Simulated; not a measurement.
An ordered 8-atom cell of Al3InAs4 on the zincblende lattice (Pmm2), relaxed with r2SCAN. Space group Pmm2 (No. 25), orthorhombic; conventional cell a = 4.085 Å, b = 8.177 Å, c = 5.779 Å, 24.13 Å³ an atom. Al has 4 As at 2.46–2.48 Å; As has 3 Al at 2.45–2.47 Å and 1 In at 2.63 Å; Al has 4 As at 2.45–2.48 Å; As has 4 Al at 2.48 Å; In has 4 As at 2.61–2.63 Å; As has 2 Al at 2.46 Å and 2 In at 2.61 Å.

```
Al As In
1.0
     4.08531    0.00000    0.00000
     0.00000    8.17748    0.00000
     0.00000    0.00000    5.77872
Al As In
3 4 1
Cartesian
  0.0000 6.1941 -0.0006
  2.0427 0.0000 2.8852
  0.0000 1.9834 -0.0006
  2.0427 6.2424 1.3834
  0.0000 0.0000 4.2897
  2.0427 1.9350 1.3834
  0.0000 4.0887 4.5089
  2.0427 4.0887 2.8867
```

3 runs of a PAW code on this cell differ in the functional (and in the settings that go with it). Levels are in eV from each run's valence top; v1 is the last filled band, c1 the first empty one.

Run A, mean stress +0.2 GPa (compression positive):
```
point     v2     v1    c1    c2
    Γ  -0.09   0.00  2.00  2.10
    X  -1.33  -0.89  2.00  2.03
    S  -2.25  -1.99  3.22  3.30
    Y  -0.55   0.00  2.52  3.08
    Z  -0.97  -0.60  2.28  2.55
    U  -0.98  -0.81  2.31  2.50
```

Run B, mean stress 0.0 GPa (compression positive):
```
point     v2     v1    c1    c2
    Γ  -0.08   0.00  1.71  1.82
    X  -1.26  -0.84  1.73  1.75
    S  -2.14  -1.89  2.90  2.99
    Y  -0.52   0.00  2.21  2.76
    Z  -0.93  -0.57  1.96  2.28
    U  -0.94  -0.76  1.98  2.22
```

Run C, mean stress 0.0 GPa (compression positive):
```
point     v2     v1    c1    c2
    Γ  -0.09   0.00  2.66  2.74
    X  -1.35  -0.91  2.66  2.68
    S  -2.28  -2.02  3.90  3.98
    Y  -0.55   0.00  3.19  3.75
    Z  -0.97  -0.62  2.94  3.21
    U  -0.99  -0.82  2.97  3.15
```

**Question.** Match the runs to r2SCAN, HSE06, PBE0.

**Answer.** A is HSE06, B is r2SCAN, C is PBE0. In order of the gap: r2SCAN 1.71, HSE06 2.00, PBE0 2.66 eV.

The cell comes from a prototype generator: it can be a known phase or a hypothetical one. Spin polarisation is off.

Spin-orbit coupling is left out, which matters wherever the heavy atoms make up the band edges.

The stress of a hybrid is loosely converged in these runs.

The meshes of the hybrids are coarse, so their gaps aren't converged to the digits shown.

Wall-clock times with 8 atoms in the input: r2SCAN single point, 22 s; PBE band structure, 25 s; PBE relaxation, 57 s; r2SCAN relaxation, 79 s; HSE06 single point, 2.9 min; PBE0 single point, 3.1 min. They ran on 4 threads of Arm Neoverse V1. Launch command: `dft run input.yaml --threads 4 --pin off --max-ram 6451MiB --backend cpu --events-out ev --progress --plain --runs-dir out`. This isn't a like-for-like benchmark. The hosts were shared, and the program was a development build.
